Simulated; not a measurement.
What does the program print for the nuclei with this input?

The cell is a computed structure from the Materials Project (it need not be an observed phase), its atoms then relaxed with PBE in this cell.

```yaml
crystal:
  lattice:
    - [4.2812197557, 2.4717633784, 2.6064914673]
    - [-4.2812197557, 2.4717633784, 2.6064914673]
    - [0.0, -4.9435267568, 2.6064914673]
  atoms:
    - { symbol: Na, position: [0.6190386688, 0.1774515634, 0.4238258109] }
    - { symbol: Na, position: [0.4238258109, 0.6190386688, 0.1774515634] }
    - { symbol: Na, position: [0.1774515634, 0.4238258109, 0.6190386688] }
    - { symbol: V, position: [0.9976948476, 0.9976948476, 0.9976948476] }
    - { symbol: H, position: [0.8830812443, 0.7522739892, 0.5130883409] }
    - { symbol: H, position: [0.5130883409, 0.8830812443, 0.7522739892] }
    - { symbol: H, position: [0.7522739892, 0.5130883409, 0.8830812443] }
    - { symbol: H, position: [0.918588534, 0.6151289694, 0.2561674456] }
    - { symbol: H, position: [0.2561674456, 0.918588534, 0.6151289694] }
    - { symbol: H, position: [0.6151289694, 0.2561674456, 0.918588534] }
    - { symbol: O, position: [0.2160044824, 0.2160044824, 0.2160044824] }
    - { symbol: O, position: [1.0040900492, 0.0424664542, 0.6983321198] }
    - { symbol: O, position: [0.6983321198, 1.0040900492, 0.0424664542] }
    - { symbol: O, position: [0.0424664542, 0.6983321198, 1.0040900492] }
    - { symbol: O, position: [0.8360285438, 0.5852004871, 0.3964584496] }
    - { symbol: O, position: [0.3964584496, 0.8360285438, 0.5852004871] }
    - { symbol: O, position: [0.5852004871, 0.3964584496, 0.8360285438] }
kpoints:
  mp_grid: { grid: [5, 5, 5] }
scf:
  occupations: { method: fermi_dirac, width: 0.02 }
hamiltonian:
  xc: r2scan
  pseudopotentials: { kind: paw }
output:
  forces: true
  stress: true
  populations: true
  efg:
    quadrupole_moments_barn: { Na: 0.104, V: -0.052, H: 0.00285783, O: -0.02558 }
    contact_densities: true
  write_density: true
  write_potential: true
  elf: true
  volumetric_format: npy
```

```sh
dft run input.yaml --threads 1 --pin off --max-ram 2560MiB --backend cpu --events-out ev --progress --plain --runs-dir out
```

Of the output, the block on the nuclei alone is shown; the set-up, the SCF iterations, energies, forces and stress are cut. One atom of each set with nearly equal values is shown.

```
--- PAW observables at the nuclei: V_zz in 10²¹ V/m², potentials from the cell's mean, atoms counted from 1 ---
  atom   1  Na V_zz =    -0.812319   η = 0.2150   by run symmetry: allowed   C_q = -2.0427 MHz
            electrostatic potential = -977.003980 V   contact ρ = 5892.580222 e/Å³
  atom   4  V  V_zz =    -2.727200   η = 0.0000   by run symmetry: allowed   C_q = +3.4291 MHz
            electrostatic potential = -2683.099430 V   contact ρ = 65951.266219 e/Å³
  atom   5  H  V_zz =    +2.655883   η = 0.1231   by run symmetry: allowed   C_q = +0.1835 MHz
            electrostatic potential = -35.540336 V   contact ρ = 2.694742 e/Å³
  atom   8  H  V_zz =    +2.824523   η = 0.1187   by run symmetry: allowed   C_q = +0.1952 MHz
            electrostatic potential = -35.551107 V   contact ρ = 2.729867 e/Å³
  atom  11  O  V_zz =    +1.689739   η = 0.0000   by run symmetry: allowed   C_q = -1.0451 MHz
            electrostatic potential = -618.800187 V   contact ρ = 2153.480307 e/Å³
  atom  12  O  V_zz =    +1.613043   η = 0.8351   by run symmetry: allowed   C_q = -0.9977 MHz
            electrostatic potential = -618.629418 V   contact ρ = 2153.412553 e/Å³
  atom  15  O  V_zz =   -12.449936   η = 0.8023   by run symmetry: allowed   C_q = +7.7006 MHz
            electrostatic potential = -617.293233 V   contact ρ = 2149.812241 e/Å³
```

The run took 80 s of wall time (80 s of CPU time) and 0.92 GiB at its peak, on 1 thread of Intel Xeon Platinum 8259CL CPU @ 2.50GHz (Skylake/Cascade Lake) (x86_64; 32 cores open to the job, memory cap 2.5 GiB, no GPU), a shared host with a load of 0.7 a core.

The largest force is 0.5 eV/Å, so the atoms aren't at the calculated equilibrium and relaxing them would move these values. The lattice is static: at room temperature water may turn and average the couplings of its hydrogen.
